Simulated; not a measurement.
An input:

```yaml
crystal:
  lattice:
    - [0.0, 2.9900963822, 2.9900963822]
    - [2.9900963822, 0.0, 2.9900963822]
    - [2.9900963822, 2.9900963822, 0.0]
  atoms:
    - { symbol: W, position: [0.125, 0.125, 0.125] }
    - { symbol: W, position: [0.875, 0.875, 0.875] }
hamiltonian:
  xc: pbesol
  pseudopotentials:
    kind: paw
    paw:
      W: "pseudopotentials/W.paw"
basis:
  ecutwfc: 420
  fft_grid_basis: typed
kpoints:
  mp_grid: { grid: [11, 11, 11], shift: [0, 0, 0] }
magnetization:
  spin_polarized: false
scf:
  occupations: { method: fermi_dirac, width: 0.1 }
  lower_state_search: "off"
output:
  stress: true
```

Terminal output

```
Warning: the record states the generating functional pbe (its physics header spells it `PBE`), which answers neither for hamiltonian.xc's functional nor for the pbesol family's — results may be inconsistent (PPs are generated against a specific XC)
Engine: dft, aarch64-unknown-linux-gnu
Pseudopotentials: kind: paw
Pseudopotential: W, paw, valence charge 14, recommended cutoff 420 eV (normal) 
Functional definition: PBEsol
  exchange = pbesol_x
  correlation = pbesol_c
Crystal: 2 atoms, lattice volume = 53.467 Å³
Basis set: ecut = 420 eV, 1037 PW (Γ)
Bands: 18, of which v1, the nominal top of the filled ones, is band 14 counted from 1 (13 counted from 0)
Symmetry: 48 space group operations
Space group: Fd-3m (ITA 227), of the structure as read, at distance tolerance 3.8e-5 Å
k-points: 56 of 1331
Non-local potential: W, projectors of the file, l = 0: 3, l = 1: 2, l = 2: 2, l = 3: 1
PAW form: soft (Blöchl's): semilocal exchange-correlation on the pseudo side does not see the compensation charge
PAW frozen core: W, regenerated for the run's functional, and the local potential with it (the file was generated under x = pbe(κ = 0.804, μ = 0.2195149727645171), c = pbe(β = 0.06672455060314922))
PAW one-centre angular grid: W, 590 points (default); XC on 64 Gauss nodes
Initial density: superposition of atomic densities (neutral atoms: chi_scale 0, normalization atom), corrected by the library's trained network
Initial wavefunctions: pseudopotential atomic-orbital guess
Functional: x = pbesol(κ = 0.804, μ = 0.12345679012345678), c = pbesol(β = 0.046)
SCF iter   1: F=—  HF=-20507.293596 eV  |F-HF|=—  |Δ(HF+E_count)|=         —  Δρ=4.75e-3  dr2=4.85e-3  ethr=1.77e-3  ⟨swp⟩=5.0  Hψ=4754  notcnv=0
SCF iter   2: F=—  HF=-20507.293436 eV  |F-HF|=—  |Δ(HF+E_count)|=   1.59e-4  Δρ=2.66e-3  dr2=1.72e-3  ethr=1.73e-5  ⟨swp⟩=1.3  Hψ=1557  notcnv=0
SCF iter   3: F=—  HF=-20507.293489 eV  |F-HF|=—  |Δ(HF+E_count)|=   5.27e-5  Δρ=2.86e-4  dr2=5.39e-5  ethr=6.16e-6  ⟨swp⟩=2.3  Hψ=1682  notcnv=0
SCF iter   4: F=—  HF=-20507.293497 eV  |F-HF|=—  |Δ(HF+E_count)|=   8.01e-6  Δρ=5.80e-5  dr2=1.64e-6  ethr=1.92e-7  ⟨swp⟩=2.0  Hψ=1327  notcnv=0
iter 5 did not close the SCF: its close was put off for the readings that it lacked (scf_convergence_deferred on its scf_iter line)
SCF iter   5: F=-20507.293498 eV  HF=-20507.293498 eV  |F-HF|=2.72e-8  |Δ(HF+E_count)|=   4.19e-7  Δρ=1.17e-5  dr2=8.90e-8  ethr=5.85e-9  ⟨swp⟩=2.0  Hψ=1352  notcnv=0
SCF iter   6: F=-20507.293498 eV  HF=-20507.293498 eV  |F-HF|=2.61e-9  |Δ(HF+E_count)|=   3.04e-8  Δρ=3.29e-6  dr2=8.54e-9  ethr=3.18e-10  ⟨swp⟩=2.8  Hψ=3364  notcnv=0
SCF 1 converged in 6 iterations: F = -20507.293498 eV  dr2 = 8.54e-9
SCF converged after 6 iterations
Free energy (F): -20507.293498 eV
Harris-Foulkes:  -20507.293498 eV  (|F-HF|=2.61e-9)
Internal energy: -20507.193473 eV  (E = F + TS)
E sigma→0 (E₀):  -20507.243485 eV
Entropy (-TS):   -0.100025 eV (-50.012 meV/atom)
Fermi energy:    10.986044 eV
--- Per-component energies (eV) ---
  E_band       = -451.694407
  E_kinetic    = 887.542109
  E_local      = -2312.908292  (includes V_loc(G=0)·N_el)
  E_nonlocal   = 14.956741
  E_hartree    = 839.631596
  E_xc         = -521.634607
  E_vxc        = -466.017836  (∫ρ·V_xc dr)
  E_paw        = -16872.944477  (= ΣΔE_a)
  E_vpaw       = -254.528069  (= ΣTr[D̂ρ^β])
  E_aug_tail   = -0.000122  (compensation charges beyond the density's cutoff)
  E_ewald      = -2542.280005
  E_core_change = 0.443584  (= ΣΔE_core)
  E_smearing   = -0.100025  (= −TS)
  E_closure    = 0.000000  (closes the sum)
  Σ components = -20507.293498   (vs F -20507.293498, Δ=0.00e0)
--- Stress (GPa, compression-positive) ---
      -11.866033      -0.000000      -0.000000
       -0.000000     -11.866033      -0.000000
        0.000000      -0.000000     -11.866033
  P = ⅓ Tr σ = -11.8660 GPa (-118.660 kbar)
```

The PBEsol equation of state behind this (2 atoms in its input) took 1.3 s of wall time on 2 threads (processor not recorded). The program was a development build.
